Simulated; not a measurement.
Energies and gaps of 2 cells of CaClBr

2 cells of CaClBr were relaxed with r2SCAN. Computed values alone, no measurements; non-magnetic cells, some hypothetical.

- Janus 1T monolayer: in-plane lattice: a = 4.174 Å, b = 4.174 Å, γ = 120.0°; thickness between the outer nuclei 2.96 Å. Around Ca lie 3 Cl at 2.77 Å and 3 Br at 2.89 Å; around Cl lie 3 Ca at 2.77 Å; around Br lie 3 Ca at 2.89 Å.
- Janus 2H monolayer: in-plane lattice: a = 3.993 Å, b = 3.993 Å, γ = 120.0°; thickness between the outer nuclei 3.36 Å. Ca is surrounded by 3 Cl at 2.79 Å and 3 Br at 2.92 Å; Cl is surrounded by 3 Ca at 2.79 Å; Br is surrounded by 3 Ca at 2.92 Å.

Energies are counted from the lowest cell, each relaxed with the functional named (k spacing about 0.3 1/Å); gaps are on the r2SCAN cells (d direct, i indirect).

| structure | a (Å) | thickness (Å) | E, r2SCAN (meV/atom) | E, PBEsol (meV/atom) | E, LDA (meV/atom) | E, PBE (meV/atom) | gap, PBE (eV) | gap, r2SCAN (eV) | gap, HSE06 (eV) | gap, PBE0 (eV) |
| --- | --- | --- | --- | --- | --- | --- | --- | --- | --- | --- |
| Janus 1T monolayer | 4.174 | 2.96 | 0 | 0 | 0 | 0 | 5.21 i (Γ → M) | 5.77 i (Γ → M) | 6.64 i (Γ → M) | 7.39 i (Γ → M) |
| Janus 2H monolayer | 3.993 | 3.36 | 152 | 133 | 131 | 141 | 4.26 i (Γ → M) | 4.70 i (Γ → M) | 5.51 i (Γ → M) | 6.24 i (Γ → M) |

Among these cells the lowest with r2SCAN is Janus 1T monolayer, 152 meV an atom below the next, Janus 2H monolayer. Other structures, not computed here, could lie lower. PBEsol, LDA, PBE agree on the lowest cell.

Against Janus 1T monolayer (HSE06 gap 6.64 eV): Janus 2H monolayer -1.13 eV at -8.5 % area.

Spin-orbit coupling is left out.

The meshes of the hybrids are coarse, so their gaps aren't converged to the digits shown.

For some runs the program warns that the potential is rough where the density is thin, which bears on empty states near the vacuum.

Run times: 16 timed runs behind this (inputs of 3 atoms) took 8.4 s to 4.5 min of wall time each (median 27 s), on 4 threads of AMD EPYC 7R43 (Zen 3) or Intel Xeon at 2.5 GHz (Skylake/Cascade Lake). Among them: PBE band structure (2 runs), 8.4 to 13 s each; LDA relaxation (2 runs), 12 to 20 s each; r2SCAN single point (2 runs), 17 to 27 s each; PBE relaxation (2 runs), 11 to 35 s each; PBE0 single point (2 runs), 2.3 to 4 min each; HSE06 single point (2 runs), 2.2 to 4.5 min each. This isn't a like-for-like benchmark. The hosts were shared with other jobs. The program was a development build.
